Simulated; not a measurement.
This guess for Al2O3 is about to be relaxed.

```cif
data_structure
_symmetry_space_group_name_H-M 'C2/c'
_symmetry_Int_Tables_number 15
_cell_length_a 4.5842
_cell_length_b 7.8519
_cell_length_c 4.5127
_cell_angle_alpha 90.000
_cell_angle_beta 109.610
_cell_angle_gamma 90.000
_cell_volume 153.01
loop_
_atom_site_label
_atom_site_type_symbol
_atom_site_symmetry_multiplicity
_atom_site_Wyckoff_symbol
_atom_site_fract_x
_atom_site_fract_y
_atom_site_fract_z
_atom_site_occupancy
Al1 Al 4 e 0.50000 0.41306 0.25000 1
Al2 Al 4 e 0.50000 0.24922 0.75000 1
O1 O 8 f 0.24294 0.91508 0.00020 1
O2 O 4 c 0.25000 0.25000 0.00000 1
```

Level of theory: DFT PBE, scalar-relativistic, plane waves, PAW. Cutoff 420 eV, Gaussian smearing, Γ-centred meshes. Cell and atoms relax first on a coarse mesh and then on a converged one. In between, the cell is made exact in the group found at 0.06 Å. The steps can't lower the symmetry of their start. No spin polarisation.

A guess keeps its type if space group and coordination stay and the shape of the cell changes little (axis ratios within about 15 %, angles within 6°); the volume may change.

Q: Does it keep its structure type, or change into something else?

A: It keeps its type. The symmetry stays C2/c (No. 15). The volume per atom grows by 21.4 %, from 7.7 to 9.3 Å³. The shortest distance goes from 1.83 Å (Al–O) to 1.86 Å (Al–O). Counting neighbours within 15 % of an atom's shortest distance, the start has Al 6, O 4 and the end Al 6, O 4.

Formation energies are uncorrected and refer to the elements' standard structures at the same level (O₂ as a molecule).

Q: At what energy does it end?

A: −2.882 eV/atom.

The last run used a 6×6×6 mesh for its 10-atom cell and Gaussian smearing of 0.02 eV. Symmetry constrained the relaxation, so the result can be a saddle point. Another cell of Al2O3 relaxed alike, in Immm, lies 27 meV/atom lower, so this cell isn't the stable form at this level.

Wall times, where recorded: PBE single point (10 atoms), 3.6 s; PBE cell relaxation (3 runs, 5 to 10 atoms), 19 to 33 s each. They ran on one thread of Intel Xeon Platinum 8488C (Sapphire Rapids). Launch command: `dft run input.yaml --threads 1 --pin off --max-ram 2560MiB --backend cpu --events-out ev --progress --plain --runs-dir out`. This isn't a like-for-like benchmark. The hosts were shared, and the program was a development build.
